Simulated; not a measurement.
Computed with DFT PBE, scalar-relativistic, plane waves, PAW. All cells share a 420 eV cutoff and Γ-centred k meshes spaced at most about 0.3 Å⁻¹ (about 0.25 or finer for metals, 2π included). No spin polarisation.

All energies are static (0 K, no zero-point motion).

Question: Order these relaxed structures of Sn2Te3O by energy, lowest first, with the energy over the lowest of them.
A.

```cif
data_structure
_symmetry_space_group_name_H-M 'I4/mmm'
_symmetry_Int_Tables_number 139
_cell_length_a 6.1617
_cell_length_b 6.1617
_cell_length_c 10.1957
_cell_angle_alpha 90.000
_cell_angle_beta 90.000
_cell_angle_gamma 90.000
_cell_volume 387.10
loop_
_atom_site_label
_atom_site_type_symbol
_atom_site_symmetry_multiplicity
_atom_site_Wyckoff_symbol
_atom_site_fract_x
_atom_site_fract_y
_atom_site_fract_z
_atom_site_occupancy
Sn1 Sn 4 d 0.00000 0.50000 0.25000 1
Te1 Te 4 e 0.50000 0.50000 0.19455 1
Te2 Te 2 a 0.00000 0.00000 0.00000 1
O1 O 2 b 0.50000 0.50000 0.00000 1
```

B.

```cif
data_structure
_symmetry_space_group_name_H-M 'P6/mmm'
_symmetry_Int_Tables_number 191
_cell_length_a 5.9480
_cell_length_b 5.9480
_cell_length_c 5.9472
_cell_angle_alpha 90.000
_cell_angle_beta 90.000
_cell_angle_gamma 120.000
_cell_volume 182.21
loop_
_atom_site_label
_atom_site_type_symbol
_atom_site_symmetry_multiplicity
_atom_site_Wyckoff_symbol
_atom_site_fract_x
_atom_site_fract_y
_atom_site_fract_z
_atom_site_occupancy
Sn1 Sn 2 c 0.66667 0.33333 0.00000 1
Te1 Te 3 g 0.00000 0.50000 0.50000 1
O1 O 1 a 0.00000 0.00000 0.00000 1
```

C.

```cif
data_structure
_symmetry_space_group_name_H-M 'P4mm'
_symmetry_Int_Tables_number 99
_cell_length_a 4.2612
_cell_length_b 4.2612
_cell_length_c 10.1539
_cell_angle_alpha 90.000
_cell_angle_beta 90.000
_cell_angle_gamma 90.000
_cell_volume 184.37
loop_
_atom_site_label
_atom_site_type_symbol
_atom_site_symmetry_multiplicity
_atom_site_Wyckoff_symbol
_atom_site_fract_x
_atom_site_fract_y
_atom_site_fract_z
_atom_site_occupancy
Sn1 Sn 1 b 0.50000 0.50000 0.69387 1
Sn2 Sn 1 a 0.00000 0.00000 0.43235 1
Te1 Te 2 c 0.50000 0.00000 0.94424 1
Te2 Te 1 b 0.50000 0.50000 0.35758 1
O1 O 1 a 0.00000 0.00000 0.62773 1
```

D.

```cif
data_structure
_symmetry_space_group_name_H-M 'R-3m:H'
_symmetry_Int_Tables_number 166
_cell_length_a 7.0232
_cell_length_b 7.0232
_cell_length_c 11.0662
_cell_angle_alpha 90.000
_cell_angle_beta 90.000
_cell_angle_gamma 120.000
_cell_volume 472.72
loop_
_atom_site_label
_atom_site_type_symbol
_atom_site_symmetry_multiplicity
_atom_site_Wyckoff_symbol
_atom_site_fract_x
_atom_site_fract_y
_atom_site_fract_z
_atom_site_occupancy
Sn1 Sn 6 c 0.33333 0.66667 0.30052 1
Te1 Te 9 d 0.83333 0.16667 0.16667 1
O1 O 3 a 0.00000 0.00000 0.00000 1
```

Answer: C (0 meV/atom), A (220 meV/atom), D (418 meV/atom), B (692 meV/atom). Forms: C P4mm; A I4/mmm; D R-3m; B P6/mmm. C holds Te–Te nets (shortest 3.01 Å); B holds Te–Te nets (shortest 2.97 Å) (bonds between like non-metal atoms; other contacts aren't counted). All come from invented guesses.

No dispersion correction is applied, so the spacing and binding between layers, chains or molecules are poorly described (P4mm), and this can change margins and order among such cells. These runs have no spin–orbit coupling, which can matter for Te. O stands nearly free of neighbours here, and without spin polarisation the energy of such atoms comes out too high. Cells relaxed within their symmetry can be saddle points. Some types were kept out of the candidates beforehand, so the set may lack a known form.
